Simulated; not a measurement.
**Surface calculation: bcc W (100), 5 layers**

The slab is cut from the bcc crystal, the stable phase, as relaxed on PAW files (15.91 Å³/atom), with 16 Å of vacuum and a dipole correction:

```
W
1.0
     3.16865    0.00000    0.00000
     0.00000    3.16865    0.00000
     0.00000    0.00000   22.33730
W
5
Direct
  0.00000 0.00000 0.35815
  0.50000 0.50000 0.42907
  0.00000 0.00000 0.50000
  0.50000 0.50000 0.57093
  0.00000 0.00000 0.64185
```

Computed with an electronic-structure code; functional r²SCAN, scalar-relativistic. Settings: a Γ-centred 12×12×1 k mesh, Fermi–Dirac smearing of 0.08 eV, no spin polarisation. Methods: LAPW: all electrons, basis error target 1 meV/atom; PAW: frozen-core files, cutoff 500 eV.

The bulk energy comes from a cell in the slab's orientation on a 12×12×12 mesh. The surface energy is (E(slab) − N·E(bulk))/2A at zero smearing, the mean of both faces; thin slabs carry quantum-size effects.

Spin–orbit coupling is left out, which matters for the heavy atoms. The PAW files were made under PBE.

Question: As cut, the LAPW slab lies 5.933 eV above 5 atoms of bulk. What surface energy is that?

Answer: Over two faces of 10.04 Å² it is 295.5 meV/Å², and times 16.02 J/m² per eV/Å² that gives γ = 4.734 J/m².

Question: What do relaxation and the other method give, and what work function comes out?

Answer: 

```csv
method,γ as cut (J/m²),γ relaxed (J/m²),Φ as cut (eV),Φ relaxed (eV)
LAPW,4.734,4.468,4.20,4.12
PAW,4.738,4.469,4.20,4.12
```

Question: How do the spacings between the planes relax?

Answer: From the bottom face up: d12 -11.1 % of 1.584 Å, d23 +1.5 % of 1.584 Å, d34 +1.5 % of 1.584 Å, d45 -11.1 % of 1.584 Å.

Question: A field of 0.3 V/Å is applied along the normal, atoms held. What follows?

Answer: LAPW finds an induced dipole of 0.1730 e·Å a cell (PAW 0.1733), that is 10.39 Å for 4πα over the area, against 6.03 Å between the outer atoms.

Question: What changes if the vacuum is set to 9 Å?

Answer: LAPW then gives: no gap, work function 4.10 eV; PAW: no gap, work function 4.09 eV. The program warns that the vacuum is too thin.

Question: A 4f core hole is made on one atom of each kind in every 1×1 cell (PAW hole dataset, neutral cell, valence without spin). What does it cost by layer?

Answer: layer 1 32.30 eV, layer 2 32.67 eV, layer 3 32.78 eV. Shifts between layers mean more than the absolute values, and a whole layer of holes screens otherwise than one hole.

Timing: 11 timed runs behind this (inputs of 2 to 5 atoms) needed 1.8 s to 7.1 min of wall time each (median 77 s), on 2 threads of Intel Xeon Platinum 8488C (Sapphire Rapids). Launch command: `dft run input.yaml --threads 2 --pin off --max-ram 4096MiB --backend cpu --events-out ev --progress --plain --runs-dir out`. The hosts were shared with other jobs. The program was a development build.
